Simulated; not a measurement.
## Calculated with an electronic-structure code: EuCl$_{2}$, relaxation

Launch command:

```bash
dft run input.yaml --threads 1 --pin off --max-ram 2560MiB --backend cpu --events-out ev --progress --plain --runs-dir out
```

The input file (plane waves):

```yaml
crystal:
  lattice:
    - [0.0, 3.43448853, 3.43448853]
    - [3.43448853, 0.0, 3.43448853]
    - [3.43448853, 3.43448853, 0.0]
  atoms:
    - { symbol: Eu, position: [0.0, 0.0, 0.0], spin: 6.9 }
    - { symbol: Cl, position: [0.25, 0.25, 0.25] }
    - { symbol: Cl, position: [0.75, 0.75, 0.75] }
kpoints:
  mp_grid: { grid: [5, 5, 5], shift: [0, 0, 0] }
magnetization:
  spin_polarized: true
scf:
  occupations: { method: fermi_dirac }
hamiltonian:
  pseudopotentials: { kind: paw }
  xc: r2scan
  hubbard: { sites: [{ species: Eu, l: f, u_eff: 8.0 }], double_counting: amf }
basis:
  ecutwfc: 500
output:
  forces: true
  stress: true
  eigenvalues: true
relax:
  max_steps: 40
  cell: {}
```

Origin of the cell: a known structure type with other elements, at an estimated volume, so it need not be a known compound.

The smearing width isn't typed, so it takes its default of 0.1 eV.

Output (shortened):

```
SCF iter   1: F=—  HF=-10951.744710 eV  Δρ=2.35e-1  dr2=3.19e0  dr2_τ=3.16e-1  dr2_m=3.10e1  M=7.000 μB ∫|m|=7.246 μB
SCF iter   2: F=—  HF=-10943.562725 eV  Δρ=3.84e-2  dr2=4.24e-1  dr2_τ=7.17e-2  dr2_m=5.92e-1  M=7.000 μB ∫|m|=7.157 μB  κ⁻¹=1.0e0(r=1)
SCF iter   3: F=—  HF=-10946.959608 eV  Δρ=9.97e-3  dr2=7.88e-2  dr2_τ=1.80e-3  dr2_m=1.38e-2  M=7.000 μB ∫|m|=7.138 μB  defer=4  κ⁻¹=3.2e-2(r=2)
SCF iter   4: F=—  HF=-10950.828812 eV  Δρ=3.87e-3  dr2=9.69e-3  dr2_τ=3.13e-3  dr2_m=7.27e-3  M=7.000 μB ∫|m|=7.128 μB  defer=12  κ⁻¹=1.2e-3(r=3)
SCF iter   5: F=—  HF=-10953.220567 eV  Δρ=4.71e-3  dr2=1.18e-3  dr2_τ=2.58e-3  dr2_m=1.31e-2  M=7.000 μB ∫|m|=7.120 μB  defer=20
SCF iter   6: F=—  HF=-10954.381619 eV  Δρ=2.22e-3  dr2=1.12e-3  dr2_τ=1.56e-3  dr2_m=2.09e-3  M=7.000 μB ∫|m|=7.113 μB  defer=24  κ⁻¹=1.0e0(r=1)
SCF iter   7: F=—  HF=-10955.234438 eV  Δρ=9.91e-4  dr2=1.97e-4  dr2_τ=1.61e-4  dr2_m=5.36e-4  M=7.000 μB ∫|m|=7.104 μB  defer=29  κ⁻¹=1.9e-1(r=2)
SCF iter   8: F=—  HF=-10955.481125 eV  Δρ=2.60e-4  dr2=4.75e-5  dr2_τ=2.98e-6  dr2_m=8.79e-6  M=7.000 μB ∫|m|=7.098 μB  defer=29  κ⁻¹=2.0e-2(r=3)
SCF iter   9: F=—  HF=-10955.484730 eV  Δρ=1.46e-4  dr2=1.71e-5  dr2_τ=9.71e-7  dr2_m=1.71e-6  M=7.000 μB ∫|m|=7.098 μB  defer=29  κ⁻¹=1.7e-3(r=4)
SCF iter  10: F=—  HF=-10955.485928 eV  Δρ=7.73e-5  dr2=3.88e-6  dr2_τ=8.37e-8  dr2_m=6.20e-7  M=7.000 μB ∫|m|=7.098 μB  defer=29  κ⁻¹=4.2e-4(r=5)
SCF iter  11: F=—  HF=-10955.485697 eV  Δρ=2.93e-5  dr2=6.68e-7  dr2_τ=5.32e-8  dr2_m=3.24e-8  M=7.000 μB ∫|m|=7.098 μB  defer=29  κ⁻¹=4.0e-5(r=6)
SCF iter  12: F=—  HF=-10955.485690 eV  Δρ=1.30e-5  dr2=8.07e-8  dr2_τ=1.40e-8  dr2_m=2.54e-9  M=7.000 μB ∫|m|=7.098 μB  κ⁻¹=5.1e-6(r=7)
SCF iter  13: F=—  HF=-10955.485689 eV  Δρ=6.64e-6  dr2=2.07e-8  dr2_τ=5.34e-9  dr2_m=1.56e-9  M=7.000 μB ∫|m|=7.098 μB  κ⁻¹=1.2e-6(r=8)
SCF iter  14: F=—  HF=-10955.485689 eV  Δρ=2.70e-6  dr2=5.80e-9  dr2_τ=2.21e-10  dr2_m=9.47e-10  M=7.000 μB ∫|m|=7.098 μB  κ⁻¹=3.1e-7(r=8)
SCF iter  15: F=—  HF=-10955.485689 eV  Δρ=9.25e-7  dr2=1.04e-9  dr2_τ=3.67e-11  dr2_m=1.02e-10  M=7.000 μB ∫|m|=7.098 μB  κ⁻¹=2.0e-7(r=8)
SCF iter  16: F=-10955.485689 eV  HF=-10955.485689 eV  Δρ=1.50e-7  dr2=1.86e-11  dr2_τ=1.31e-12  dr2_m=5.10e-12  M=7.000 μB ∫|m|=7.098 μB
relax step   1: F+E_penalty+E_count = -10955.485689 eV  Δ(F+E_penalty+E_count) = +0.000e0 eV  max|allowed force component| = 2.698e-18 eV/Å  Δτ_max = 0.0000 Å  P = +1.395 GPa  Ω = 81.024 Å³ […]
relax step   2: F+E_penalty+E_count = -10955.496165 eV  Δ(F+E_penalty+E_count) = -1.048e-2 eV  max|allowed force component| = 1.253e-17 eV/Å  Δτ_max = 0.0000 Å  P = -0.134 GPa  Ω = 84.031 Å³ […]
relax step   3: F+E_penalty+E_count = -10955.496365 eV  Δ(F+E_penalty+E_count) = -2.003e-4 eV  max|allowed force component| = 6.553e-18 eV/Å  Δτ_max = 0.0000 Å  P = -0.007 GPa  Ω = 83.758 Å³ […]
relax step   4: F+E_penalty+E_count = -10955.497278 eV  Δ(F+E_penalty+E_count) = -9.125e-4 eV  max|allowed force component| = 8.288e-18 eV/Å  Δτ_max = 0.0000 Å  P = +0.001 GPa  Ω = 83.758 Å³  stress off target by 1.03e-3 GPa […]
SCF 1 converged in 16 iterations: F = -10955.497278 eV  dr2 = 2.25e-11
a single-point calculation of the run's input, under the relaxation's own `scf.mixing.negative_modes` where the relaxation goes by `scf.lower_state_search: light` itself or types `scf.max_ite […]
SCF converged after 8 iterations
Stability not checked: this state was not tested for a lower state beside it, because the mixer in use, unlike msr1, does not test its closes by its own steps (another_mixer; see scf.mixing.algorithm and scf.lower_state_search)
Magnetization: 7.0000 μB (19.0000 up, 12.0000 down)
Absolute magnetization: 7.0999 μB (∫|ρ↑−ρ↓|, with the PAW one-centre terms)
Spin contamination: 0.0103 ħ² per cell (⟨S²⟩ above its minimum at these occupations)
Per-site moments (μB) at R_I (Å): [(6.905916, 1.240568), (-0.018523, 1.240568), (-0.018523, 1.240568)]
Free energy (F): -10955.497278 eV
Harris-Foulkes:  -10955.497278 eV  (|F-HF|=0.00e0)
Internal energy: -10955.496942 eV  (E = F + TS)
E sigma→0 (E₀):  -10955.497110 eV
Entropy (-TS):   -0.000336 eV (-0.112 meV/atom)
Fermi energy:    8.914369 eV
--- Per-component energies (eV) ---
  E_band       = -90.227547
  E_kinetic    = 669.949795
  E_local      = -2776.506312  (includes V_loc(G=0)·N_el)
  E_nonlocal   = 540.927738
  E_hartree    = 1081.070470
  E_xc         = -378.381447
  E_vxc        = -493.450564  (∫ρ·V_xc dr)
  E_hubbard    = -0.000125  (on-site DFT+U / exact-exchange correction)
  E_vhub       = -0.000250  (the Hubbard potential's part of the band-sum identity)
  E_paw        = -7746.808632  (= ΣΔE_a)
  E_vpaw       = -220.292283  (= ΣTr[D̂ρ^β])
  E_aug_tail   = 0.000078  (compensation charges beyond the density's cutoff)
  E_vtau       = 27.003261  (kinetic-family band-sum trace: ∫τ·v_τ [+ j·A + Jᵃ·Aᵃ] dr)
  E_ewald      = -2345.756437
  E_core_change = 0.007930  (= ΣΔE_core)
  E_smearing   = -0.000336  (= −TS)
  Σ components = -10955.497278   (vs F -10955.497278, Δ=0.00e0)
DFT+U double counting: amf (around mean field; hamiltonian.hubbard.double_counting)
--- Forces (eV/Å), atoms counted from 1 ---
  atom   1  Eu    -0.000000     0.000000    -0.000000
  atom   2  Cl     0.000000     0.000000    -0.000000
  atom   3  Cl    -0.000000    -0.000000     0.000000
  max |Σ_I F_I| component: 2.31e-18 eV/Å
--- Stress (GPa, compression-positive) ---
        0.001034      -0.000000      -0.000000
       -0.000000       0.001034      -0.000000
       -0.000000      -0.000000       0.001034
  P = ⅓ Tr σ = 0.0010 GPa (0.010 kbar)
--- Relaxed structure (3 steps of the walk, 3 accepted, 1 SCFs on fresh bases) ---
  F+E_penalty+E_count = -10955.497278 eV   max|allowed force component| = 8.288e-18 eV/Å   (the final SCF, on the basis selected at the relaxed cell)
  cell:  # Å, volume = 83.7583 Å³
    - [0.0, 3.472690, 3.472690]
    - [3.472690, 0.0, 3.472690]
    - [3.472690, 3.472690, 0.0]
  atoms:
    - { symbol: Eu, position: [0.0, 0.0, 0.0] }
    - { symbol: Cl, position: [0.250000, 0.250000, 0.250000] }
    - { symbol: Cl, position: [0.75, 0.75, 0.75] }
```

Caveats: no spin-orbit coupling, though heavy elements are present; one start, so the magnetic state may not be the lowest; the end state was compared with a single point and may differ; the relaxation held the start's symmetry, so the end may be a saddle point.

Time: 56 s of wall time on 1 CPU thread(s) of a shared host, from the program's own first density.
